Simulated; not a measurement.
Method: DFT PBE, scalar-relativistic, plane waves, PAW. All cells share a 420 eV cutoff and Γ-centred k meshes spaced at most about 0.3 Å⁻¹ (2π included). No spin polarisation.

Each guess is relaxed in cell and atoms at zero pressure, on a coarse mesh first where it starts far from rest and then on a converged one. The steps can't lower the symmetry of the start, but it can rise. Energies are static (0 K, no zero-point motion).

Two unrelaxed guesses for Sc₂AlN₃:

A.

```
Sc Al N
1.0
     3.40006    0.00000    0.00000
    -1.70003    2.94454    0.00000
     0.00000    0.00000    8.32841
Sc Al N
2 1 3
Cartesian
  0.0000 1.9630 5.5523
  1.7000 0.9815 2.7761
  0.0000 0.0000 0.0000
  0.0000 1.9630 7.6344
  1.7000 0.9815 4.8582
  0.0000 0.0000 2.0821
```

B.

```
Sc Al N
1.0
     3.42318    0.00000    0.00000
    -1.71159    2.96456    0.00000
     0.00000    0.00000   16.43257
Sc Al N
4 2 6
Direct
  0.33333 0.66667 0.33333
  0.33333 0.66667 0.66667
  0.66667 0.33333 0.16667
  0.66667 0.33333 0.83333
  0.33333 0.66667 0.00000
  0.66667 0.33333 0.50000
  0.33333 0.66667 0.12833
  0.33333 0.66667 0.46167
  0.33333 0.66667 0.79500
  0.66667 0.33333 0.29500
  0.66667 0.33333 0.62833
  0.66667 0.33333 0.96167
```

Problem. Which guess leads to the lower structure, and by how much?

Solution. B ends lower, by 65 meV/atom. A: P3m1 at 13.9 Å³/atom → P3m1 at 13.3 Å³/atom; B: P6_3mc at 13.9 Å³/atom → P6_3mc at 13.1 Å³/atom. Counting N atoms around Al and Sc (those within 1.25 times the shortest such distance or 1.15 times the sum of covalent radii), the end of A and the end of B both have Sc 4, Al 4. End of A. Conventional cell: a = 3.335 Å, c = 8.278 Å. Sc on its first site has 4 N at 2.07–2.14 Å; around Al lie 4 N at 1.90–2.01 Å; N on its first site has 3 Al at 2.01 Å and 1 Sc at 2.14 Å; 3 more sites not described. End of B. Conventional cell: a = 3.439 Å, c = 15.336 Å. Sc on its first site has 4 N at 2.07–2.16 Å; around Al lie 1 N at 1.89 Å, 3 N at 2.03 Å, 6 Sc at 3.10–3.25 Å and 1 N at 3.14 Å; N on its first site is surrounded by 1 Al at 1.89 Å and 3 Sc at 2.05 Å; 3 more sites not described.

Ends held by symmetry can be saddle points. Neither end is the lowest form computed: that has Sc and Al ordered on rock salt sites, space group P-3m1 (No. 164) and lies 104 meV/atom below the better end. Some candidate types were left out of the draw beforehand, so a known form may be missing.
